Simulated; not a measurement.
**YbAg (CsCl type): zero-pressure volume and bulk modulus with r²SCAN**

Aim: take the cell of YbAg (CsCl type) to zero pressure with r²SCAN, then fit an equation of state.

Computed with an electronic-structure code (DFT r²SCAN, scalar-relativistic, plane waves, PAW, unless a step's input says otherwise).

### Step 1. The system as given

The structure is cubic, space group Pm-3m (No. 221). Conventional cell: a = 3.679 Å, b = 3.679 Å, c = 3.679 Å, α = 90.00°, β = 90.00°, γ = 90.00°. Around Yb (site symmetry m-3m) lie 8 Ag at 3.19 Å. Around Ag (site symmetry m-3m) lie 8 Yb at 3.19 Å.

Structure file:

```cif
data_structure
_symmetry_space_group_name_H-M 'Pm-3m'
_symmetry_Int_Tables_number 221
_cell_length_a 3.6787
_cell_length_b 3.6787
_cell_length_c 3.6787
_cell_angle_alpha 90.000
_cell_angle_beta 90.000
_cell_angle_gamma 90.000
_cell_volume 49.78
loop_
_atom_site_label
_atom_site_type_symbol
_atom_site_symmetry_multiplicity
_atom_site_Wyckoff_symbol
_atom_site_fract_x
_atom_site_fract_y
_atom_site_fract_z
_atom_site_occupancy
Yb1 Yb 1 a 0.00000 0.00000 0.00000 1
Ag1 Ag 1 b 0.50000 0.50000 0.50000 1
```

An earlier run on this cell at PBE gave -0.24 GPa at 24.892 Å³/atom (8×8×8 mesh), no gap.

### Step 2. At the given cell

Input file input.yaml:

```yaml
crystal:
  lattice:
    - [3.6786991306, 0.0, 0.0]
    - [0.0, 3.6786991306, 0.0]
    - [0.0, 0.0, 3.6786991306]
  atoms:
    - { symbol: Yb, position: [0.0, 0.0, 0.0] }
    - { symbol: Ag, position: [0.5, 0.5, 0.5] }
basis:
  ecutwfc: 500
  ecutrho_ratio: 4
kpoints:
  mp_grid: { grid: [8, 8, 8] }
hamiltonian:
  xc: r2scan
scf:
  occupations: { method: gaussian, width: 0.05 }
output:
  forces: true
  stress: true
  eigenvalues: true
```

Started as:

```
> dft run input.yaml --threads 4 --pin off --max-ram 6144MiB --backend cpu --events-out ev --progress --plain --runs-dir out
```

The log of the run, shortened:

```text
Warning: RAYON_NUM_THREADS=4 ignored (pool sized by the plan → 4); use --threads N
[...]
Pseudopotentials: kind: paw
Pseudopotential: Yb, paw, valence charge 24, recommended cutoff 500 eV (meta_gga), Yb.paw
Pseudopotential: Ag, paw, valence charge 19, recommended cutoff 500 eV (meta_gga), Ag.paw
Functional definition: r2SCAN
[...]
Crystal: 2 atoms, lattice volume = 49.783 Å³
Basis set: ecut = 500 eV, 1237 PW (Γ), exchange–correlation on 108×108×108 points (64 copies of the dense FFT grid, shifted against one another)
Bands: 26, of which v1, the nominal top of the filled ones, is band 22 counted from 1 (21 counted from 0)
Symmetry: 48 space group operations
Space group: Pm-3m (ITA 221), of the structure as read, at distance tolerance 3.7e-5 Å
k-points: 35 of 512
[...]
SCF iter   1: F=—  HF=-21410.522963 eV  |F-HF|=—  |Δ(HF+E_count)|=         —  Δρ=3.59e-2  dr2=5.49e-1  dr2_τ=3.77e-3  ethr=1.77e-3  ⟨swp⟩=5.1  Hψ=4420  notcnv=0
[...]
SCF iter  14: F=-21410.447741 eV  HF=-21410.447741 eV  |F-HF|=4.28e-8  |Δ(HF+E_count)|=   3.78e-8  Δρ=7.81e-6  dr2=2.98e-8  dr2_τ=2.58e-10  ethr=2.33e-10  ⟨swp⟩=3.7  Hψ=3957  notcnv=0
[...]
SCF converged after 14 iterations
Free energy (F): -21410.447741 eV
[...]
E sigma→0 (E₀):  -21410.445208 eV
Entropy (-TS):   -0.005067 eV (-2.533 meV/atom)
Fermi energy:    13.595472 eV
[...]
--- Forces (eV/Å), atoms counted from 1 ---
  atom   1  Yb    -0.00000000     0.00000000    -0.00000000
  atom   2  Ag     0.00000000     0.00000000    -0.00000000
[...]
--- Stress (GPa, compression-positive) ---
       -2.088552       0.000000       0.000000
        0.000000      -2.088552       0.000000
        0.000000       0.000000      -2.088552
  P = ⅓ Tr σ = -2.0886 GPa (-20.886 kbar)
--- Band table (eV; the first three rows and the last of 35) ---
  k-point 0: bands = ["-81.3441", "-43.9276", "-43.9276", "-43.9276", "-39.5012", "-11.1623", "-11.1623", "-11.1623", "7.1435", "8.1561", "8.1561", "8.8573", "8.8573", "8.8573", "13.2888", "13.2888", "13.2888", "13.3002", "13.3258", "13.3258", "13.3258", "15.6416", "15.6416", "19.8418", [...]
[...]
```

Run time: 3.1 s. Hardware: 4 threads of Arm Neoverse V1, shared host; peak memory 0.46 GiB.

Result: volume 24.892 Å³/atom, pressure -2.09 GPa, metallic.

### Step 3. Stepping to 24.545 Å³/atom

Changes to input.yaml since step 2:

```diff
@@ -2,5 +2,5 @@
   lattice:
-    - [3.6786991306, 0.0, 0.0]
-    - [0.0, 3.6786991306, 0.0]
-    - [0.0, 0.0, 3.6786991306]
+    - [3.6615455931, 0.0, 0.0]
+    - [0.0, 3.6615455931, 0.0]
+    - [0.0, 0.0, 3.6615455931]
   atoms:
```

Started as:

```
> dft run input.yaml --threads 4 --pin off --max-ram 6144MiB --backend cpu --events-out ev --progress --plain --runs-dir out
```

The log of the run, shortened:

```text
Warning: RAYON_NUM_THREADS=4 ignored (pool sized by the plan → 4); use --threads N
[...]
Pseudopotentials: kind: paw
Pseudopotential: Yb, paw, valence charge 24, recommended cutoff 500 eV (meta_gga), Yb.paw
Pseudopotential: Ag, paw, valence charge 19, recommended cutoff 500 eV (meta_gga), Ag.paw
Functional definition: r2SCAN
[...]
Crystal: 2 atoms, lattice volume = 49.090 Å³
Basis set: ecut = 500 eV, 1237 PW (Γ), exchange–correlation on 108×108×108 points (64 copies of the dense FFT grid, shifted against one another)
Bands: 26, of which v1, the nominal top of the filled ones, is band 22 counted from 1 (21 counted from 0)
Symmetry: 48 space group operations
Space group: Pm-3m (ITA 221), of the structure as read, at distance tolerance 3.7e-5 Å
k-points: 35 of 512
[...]
SCF iter   1: F=—  HF=-21410.529455 eV  |F-HF|=—  |Δ(HF+E_count)|=         —  Δρ=3.63e-2  dr2=5.54e-1  dr2_τ=4.01e-3  ethr=1.77e-3  ⟨swp⟩=5.1  Hψ=4489  notcnv=0
[...]
SCF iter  15: F=-21410.455463 eV  HF=-21410.455463 eV  |F-HF|=2.63e-8  |Δ(HF+E_count)|=   1.06e-8  Δρ=5.77e-6  dr2=1.57e-8  dr2_τ=6.50e-11  ethr=2.33e-10  ⟨swp⟩=4.3  Hψ=3189  notcnv=0
[...]
SCF converged after 15 iterations
Free energy (F): -21410.455463 eV
[...]
E sigma→0 (E₀):  -21410.452926 eV
Entropy (-TS):   -0.005074 eV (-2.537 meV/atom)
Fermi energy:    13.831947 eV
[...]
--- Forces (eV/Å), atoms counted from 1 ---
  atom   1  Yb    -0.00000000     0.00000000     0.00000000
  atom   2  Ag     0.00000000    -0.00000000    -0.00000000
[...]
--- Stress (GPa, compression-positive) ---
       -1.469115       0.000000       0.000000
        0.000000      -1.469115       0.000000
        0.000000       0.000000      -1.469115
  P = ⅓ Tr σ = -1.4691 GPa (-14.691 kbar)
--- Band table (eV; the first three rows and the last of 35) ---
[... band rows left out ...]
[...]
```

Run time: 3.1 s. Hardware: 4 threads of Arm Neoverse V1, shared host; peak memory 0.46 GiB.

Result: volume 24.545 Å³/atom, pressure -1.47 GPa, metallic.

### Step 4. Stepping to 23.817 Å³/atom

Changes to input.yaml since step 3:

```diff
@@ -2,5 +2,5 @@
   lattice:
-    - [3.6615455931, 0.0, 0.0]
-    - [0.0, 3.6615455931, 0.0]
-    - [0.0, 0.0, 3.6615455931]
+    - [3.6249985123, 0.0, 0.0]
+    - [0.0, 3.6249985123, 0.0]
+    - [0.0, 0.0, 3.6249985123]
   atoms:
```

Started as:

```
> dft run input.yaml --threads 4 --pin off --max-ram 6144MiB --backend cpu --events-out ev --progress --plain --runs-dir out
```

The log of the run, shortened:

```text
Warning: RAYON_NUM_THREADS=4 ignored (pool sized by the plan → 4); use --threads N
[...]
Pseudopotentials: kind: paw
Pseudopotential: Yb, paw, valence charge 24, recommended cutoff 500 eV (meta_gga), Yb.paw
Pseudopotential: Ag, paw, valence charge 19, recommended cutoff 500 eV (meta_gga), Ag.paw
Functional definition: r2SCAN
[...]
Crystal: 2 atoms, lattice volume = 47.635 Å³
Basis set: ecut = 500 eV, 1213 PW (Γ), exchange–correlation on 108×108×108 points (64 copies of the dense FFT grid, shifted against one another)
Bands: 26, of which v1, the nominal top of the filled ones, is band 22 counted from 1 (21 counted from 0)
Symmetry: 48 space group operations
Space group: Pm-3m (ITA 221), of the structure as read, at distance tolerance 3.6e-5 Å
k-points: 35 of 512
[...]
SCF iter   1: F=—  HF=-21410.532417 eV  |F-HF|=—  |Δ(HF+E_count)|=         —  Δρ=3.72e-2  dr2=5.61e-1  dr2_τ=4.68e-3  ethr=1.77e-3  ⟨swp⟩=5.2  Hψ=4486  notcnv=0
[...]
SCF iter  13: F=-21410.462344 eV  HF=-21410.462344 eV  |F-HF|=1.48e-8  |Δ(HF+E_count)|=   7.45e-9  Δρ=5.43e-6  dr2=1.23e-8  dr2_τ=1.55e-10  ethr=2.33e-10  ⟨swp⟩=3.6  Hψ=4068  notcnv=0
[...]
SCF converged after 13 iterations
Free energy (F): -21410.462344 eV
[...]
E sigma→0 (E₀):  -21410.459652 eV
Entropy (-TS):   -0.005384 eV (-2.692 meV/atom)
Fermi energy:    14.349780 eV
[...]
--- Forces (eV/Å), atoms counted from 1 ---
  atom   1  Yb    -0.00000000    -0.00000000    -0.00000000
  atom   2  Ag     0.00000000    -0.00000000     0.00000000
[...]
--- Stress (GPa, compression-positive) ---
       -0.014051       0.000000      -0.000000
        0.000000      -0.014051       0.000000
        0.000000       0.000000      -0.014051
  P = ⅓ Tr σ = -0.0141 GPa (-0.141 kbar)
--- Band table (eV; the first three rows and the last of 35) ---
[... band rows left out ...]
[...]
```

It took 3 s on 4 threads of Arm Neoverse V1, shared host; peak memory 0.45 GiB.

Result: volume 23.817 Å³/atom, pressure -0.01 GPa, a metal on this mesh.

### Step 5. Volume × 0.98 of the new zero

Changes to input.yaml since step 4:

```diff
@@ -2,5 +2,5 @@
   lattice:
-    - [3.6249985123, 0.0, 0.0]
-    - [0.0, 3.6249985123, 0.0]
-    - [0.0, 0.0, 3.6249985123]
+    - [3.6006689302, 0.0, 0.0]
+    - [0.0, 3.6006689302, 0.0]
+    - [0.0, 0.0, 3.6006689302]
   atoms:
```

Started as:

```
> dft run input.yaml --threads 4 --pin off --max-ram 6144MiB --backend cpu --events-out ev --progress --plain --runs-dir out
```

The log of the run, shortened:

```text
Warning: RAYON_NUM_THREADS=4 ignored (pool sized by the plan → 4); use --threads N
[...]
Pseudopotentials: kind: paw
Pseudopotential: Yb, paw, valence charge 24, recommended cutoff 500 eV (meta_gga), Yb.paw
Pseudopotential: Ag, paw, valence charge 19, recommended cutoff 500 eV (meta_gga), Ag.paw
Functional definition: r2SCAN
[...]
Crystal: 2 atoms, lattice volume = 46.682 Å³
Basis set: ecut = 500 eV, 1213 PW (Γ), exchange–correlation on 108×108×108 points (64 copies of the dense FFT grid, shifted against one another)
Bands: 26, of which v1, the nominal top of the filled ones, is band 22 counted from 1 (21 counted from 0)
Symmetry: 48 space group operations
Space group: Pm-3m (ITA 221), of the structure as read, at distance tolerance 3.6e-5 Å
k-points: 35 of 512
[...]
SCF iter   1: F=—  HF=-21410.525332 eV  |F-HF|=—  |Δ(HF+E_count)|=         —  Δρ=3.78e-2  dr2=5.65e-1  dr2_τ=5.24e-3  ethr=1.77e-3  ⟨swp⟩=5.2  Hψ=4596  notcnv=0
[...]
SCF iter  14: F=-21410.459317 eV  HF=-21410.459317 eV  |F-HF|=4.25e-9  |Δ(HF+E_count)|=   1.65e-8  Δρ=3.90e-6  dr2=6.58e-9  dr2_τ=5.38e-10  ethr=2.33e-10  ⟨swp⟩=5.4  Hψ=4107  notcnv=0
[...]
SCF converged after 14 iterations
Free energy (F): -21410.459317 eV
[...]
E sigma→0 (E₀):  -21410.456475 eV
Entropy (-TS):   -0.005683 eV (-2.841 meV/atom)
Fermi energy:    14.705001 eV
[...]
--- Forces (eV/Å), atoms counted from 1 ---
  atom   1  Yb    -0.00000000    -0.00000000     0.00000000
  atom   2  Ag     0.00000000    -0.00000000    -0.00000000
[...]
--- Stress (GPa, compression-positive) ---
        1.052119      -0.000000      -0.000000
       -0.000000       1.052119       0.000000
       -0.000000       0.000000       1.052119
  P = ⅓ Tr σ = 1.0521 GPa (10.521 kbar)
--- Band table (eV; the first three rows and the last of 35) ---
[... band rows left out ...]
[...]
```

Run time: 3.1 s. Hardware: 4 threads of Arm Neoverse V1, shared host; peak memory 0.45 GiB.

Result: volume 23.341 Å³/atom, pressure 1.05 GPa, metallic.

### Step 6. Volume × 1.02 of the new zero

Changes to input.yaml since step 5:

```diff
@@ -2,5 +2,5 @@
   lattice:
-    - [3.6006689302, 0.0, 0.0]
-    - [0.0, 3.6006689302, 0.0]
-    - [0.0, 0.0, 3.6006689302]
+    - [3.6490058246, 0.0, 0.0]
+    - [0.0, 3.6490058246, 0.0]
+    - [0.0, 0.0, 3.6490058246]
   atoms:
```

Started as:

```
> dft run input.yaml --threads 4 --pin off --max-ram 6144MiB --backend cpu --events-out ev --progress --plain --runs-dir out
```

The log of the run, shortened:

```text
Warning: RAYON_NUM_THREADS=4 ignored (pool sized by the plan → 4); use --threads N
[...]
Pseudopotentials: kind: paw
Pseudopotential: Yb, paw, valence charge 24, recommended cutoff 500 eV (meta_gga), Yb.paw
Pseudopotential: Ag, paw, valence charge 19, recommended cutoff 500 eV (meta_gga), Ag.paw
Functional definition: r2SCAN
[...]
Crystal: 2 atoms, lattice volume = 48.587 Å³
Basis set: ecut = 500 eV, 1237 PW (Γ), exchange–correlation on 108×108×108 points (64 copies of the dense FFT grid, shifted against one another)
Bands: 26, of which v1, the nominal top of the filled ones, is band 22 counted from 1 (21 counted from 0)
Symmetry: 48 space group operations
Space group: Pm-3m (ITA 221), of the structure as read, at distance tolerance 3.6e-5 Å
k-points: 35 of 512
[...]
SCF iter   1: F=—  HF=-21410.531556 eV  |F-HF|=—  |Δ(HF+E_count)|=         —  Δρ=3.66e-2  dr2=5.57e-1  dr2_τ=4.21e-3  ethr=1.77e-3  ⟨swp⟩=5.1  Hψ=4583  notcnv=0
[...]
SCF iter  15: F=-21410.459304 eV  HF=-21410.459304 eV  |F-HF|=7.58e-9  |Δ(HF+E_count)|=   1.16e-8  Δρ=4.74e-6  dr2=1.32e-8  dr2_τ=7.30e-10  ethr=2.33e-10  ⟨swp⟩=7.4  Hψ=4099  notcnv=0
[...]
SCF converged after 15 iterations
Free energy (F): -21410.459304 eV
[...]
E sigma→0 (E₀):  -21410.456742 eV
Entropy (-TS):   -0.005124 eV (-2.562 meV/atom)
Fermi energy:    14.007580 eV
[...]
--- Forces (eV/Å), atoms counted from 1 ---
  atom   1  Yb     0.00000000    -0.00000000    -0.00000000
  atom   2  Ag     0.00000000    -0.00000000    -0.00000000
[...]
--- Stress (GPa, compression-positive) ---
       -0.989662      -0.000000      -0.000000
       -0.000000      -0.989662       0.000000
        0.000000       0.000000      -0.989662
  P = ⅓ Tr σ = -0.9897 GPa (-9.897 kbar)
--- Band table (eV; the first three rows and the last of 35) ---
[... band rows left out ...]
[...]
```

Run time: 3.1 s. Hardware: 4 threads of Arm Neoverse V1, shared host; peak memory 0.46 GiB.

This gives: volume 24.294 Å³/atom, pressure -0.99 GPa, no gap.

### Step 7. Volume × 0.96 of the new zero

Changes to input.yaml since step 6:

```diff
@@ -2,5 +2,5 @@
   lattice:
-    - [3.6490058246, 0.0, 0.0]
-    - [0.0, 3.6490058246, 0.0]
-    - [0.0, 0.0, 3.6490058246]
+    - [3.5760060402, 0.0, 0.0]
+    - [0.0, 3.5760060402, 0.0]
+    - [0.0, 0.0, 3.5760060402]
   atoms:
```

Started as:

```
> dft run input.yaml --threads 4 --pin off --max-ram 6144MiB --backend cpu --events-out ev --progress --plain --runs-dir out
```

The log of the run, shortened:

```text
Warning: RAYON_NUM_THREADS=4 ignored (pool sized by the plan → 4); use --threads N
[...]
Pseudopotentials: kind: paw
Pseudopotential: Yb, paw, valence charge 24, recommended cutoff 500 eV (meta_gga), Yb.paw
Pseudopotential: Ag, paw, valence charge 19, recommended cutoff 500 eV (meta_gga), Ag.paw
Functional definition: r2SCAN
[...]
Crystal: 2 atoms, lattice volume = 45.729 Å³
Basis set: ecut = 500 eV, 1189 PW (Γ), exchange–correlation on 108×108×108 points (64 copies of the dense FFT grid, shifted against one another)
Bands: 26, of which v1, the nominal top of the filled ones, is band 22 counted from 1 (21 counted from 0)
Symmetry: 48 space group operations
Space group: Pm-3m (ITA 221), of the structure as read, at distance tolerance 3.6e-5 Å
k-points: 35 of 512
[...]
SCF iter   1: F=—  HF=-21410.510933 eV  |F-HF|=—  |Δ(HF+E_count)|=         —  Δρ=3.82e-2  dr2=5.66e-1  dr2_τ=5.93e-3  ethr=1.77e-3  ⟨swp⟩=5.0  Hψ=4625  notcnv=0
[...]
SCF iter  13: F=-21410.449579 eV  HF=-21410.449579 eV  |F-HF|=5.19e-8  |Δ(HF+E_count)|=   9.18e-8  Δρ=4.64e-6  dr2=1.17e-8  dr2_τ=8.70e-10  ethr=2.33e-10  ⟨swp⟩=4.3  Hψ=4349  notcnv=0
[...]
SCF converged after 13 iterations
Free energy (F): -21410.449579 eV
[...]
E sigma→0 (E₀):  -21410.446757 eV
Entropy (-TS):   -0.005644 eV (-2.822 meV/atom)
Fermi energy:    15.076085 eV
[...]
--- Forces (eV/Å), atoms counted from 1 ---
  atom   1  Yb    -0.00000000     0.00000000     0.00000000
  atom   2  Ag     0.00000000     0.00000000     0.00000000
[...]
--- Stress (GPa, compression-positive) ---
        2.239563       0.000000       0.000000
        0.000000       2.239563       0.000000
        0.000000       0.000000       2.239563
  P = ⅓ Tr σ = 2.2396 GPa (22.396 kbar)
--- Band table (eV; the first three rows and the last of 35) ---
[... band rows left out ...]
[...]
```

It took 2.9 s on 4 threads of Arm Neoverse V1, shared host; peak memory 0.46 GiB.

In short: volume 22.865 Å³/atom, pressure 2.24 GPa, metallic.

### Step 8. Volume × 1.04 of the new zero

Changes to input.yaml since step 7:

```diff
@@ -2,5 +2,5 @@
   lattice:
-    - [3.5760060402, 0.0, 0.0]
-    - [0.0, 3.5760060402, 0.0]
-    - [0.0, 0.0, 3.5760060402]
+    - [3.6727013316, 0.0, 0.0]
+    - [0.0, 3.6727013316, 0.0]
+    - [0.0, 0.0, 3.6727013316]
   atoms:
```

Started as:

```
> dft run input.yaml --threads 4 --pin off --max-ram 6144MiB --backend cpu --events-out ev --progress --plain --runs-dir out
```

The log of the run, shortened:

```text
Warning: RAYON_NUM_THREADS=4 ignored (pool sized by the plan → 4); use --threads N
[...]
Pseudopotentials: kind: paw
Pseudopotential: Yb, paw, valence charge 24, recommended cutoff 500 eV (meta_gga), Yb.paw
Pseudopotential: Ag, paw, valence charge 19, recommended cutoff 500 eV (meta_gga), Ag.paw
Functional definition: r2SCAN
[...]
Crystal: 2 atoms, lattice volume = 49.540 Å³
Basis set: ecut = 500 eV, 1237 PW (Γ), exchange–correlation on 108×108×108 points (64 copies of the dense FFT grid, shifted against one another)
Bands: 26, of which v1, the nominal top of the filled ones, is band 22 counted from 1 (21 counted from 0)
Symmetry: 48 space group operations
Space group: Pm-3m (ITA 221), of the structure as read, at distance tolerance 3.7e-5 Å
k-points: 35 of 512
[...]
SCF iter   1: F=—  HF=-21410.525737 eV  |F-HF|=—  |Δ(HF+E_count)|=         —  Δρ=3.60e-2  dr2=5.50e-1  dr2_τ=3.85e-3  ethr=1.77e-3  ⟨swp⟩=5.1  Hψ=4495  notcnv=0
[...]
SCF iter  15: F=-21410.450754 eV  HF=-21410.450754 eV  |F-HF|=2.54e-8  |Δ(HF+E_count)|=   9.27e-9  Δρ=6.06e-6  dr2=1.79e-8  dr2_τ=6.22e-11  ethr=2.33e-10  ⟨swp⟩=7.2  Hψ=3667  notcnv=0
[...]
SCF converged after 15 iterations
Free energy (F): -21410.450754 eV
[...]
E sigma→0 (E₀):  -21410.448221 eV
Entropy (-TS):   -0.005064 eV (-2.532 meV/atom)
Fermi energy:    13.677651 eV
[...]
--- Forces (eV/Å), atoms counted from 1 ---
  atom   1  Yb    -0.00000000     0.00000000     0.00000000
  atom   2  Ag     0.00000000    -0.00000000    -0.00000000
[...]
--- Stress (GPa, compression-positive) ---
       -1.876895      -0.000000       0.000000
       -0.000000      -1.876895       0.000000
        0.000000       0.000000      -1.876895
  P = ⅓ Tr σ = -1.8769 GPa (-18.769 kbar)
--- Band table (eV; the first three rows and the last of 35) ---
[... band rows left out ...]
[...]
```

Wall time 3 s (4 threads of Arm Neoverse V1, shared host); peak memory 0.46 GiB.

Result: volume 24.770 Å³/atom, pressure -1.88 GPa, no gap.

### Step 9. Energy and pressure against volume

Energies have the smearing extrapolated to zero and count from the lowest point.

| volume (Å³/atom) | energy (meV/atom) | pressure (GPa) |
| --- | --- | --- |
| 22.865 | 6.45 | 2.24 |
| 23.341 | 1.59 | 1.05 |
| 23.817 | 0.00 | -0.01 |
| 24.294 | 1.46 | -0.99 |
| 24.770 | 5.72 | -1.88 |

volume (Å³/atom), energy (meV/atom) and a bar:
```
    22.86        6.4 ##############################
    23.34        1.6 #######
    23.82        0.0 
    24.29        1.5 #######
    24.77        5.7 ###########################
```

### Step 10. Results

```
       quantity           value
             V0  23.822 Å³/atom
             B0          51 GPa
gap on the mesh    none (metal)
    time in all            21 s
```

**Reading.** r²SCAN puts the minimum at 23.82 Å³/atom, -4.3 % from the cell given, which stood at -0.2 GPa under PBE, with a bulk modulus of 51 GPa. Spin polarisation wasn't allowed in this run. No U acts on the 4f shell, so its levels can lie too near the Fermi level. Spin–orbit coupling is left out, though the cell holds Yb; it splits the 4f levels.
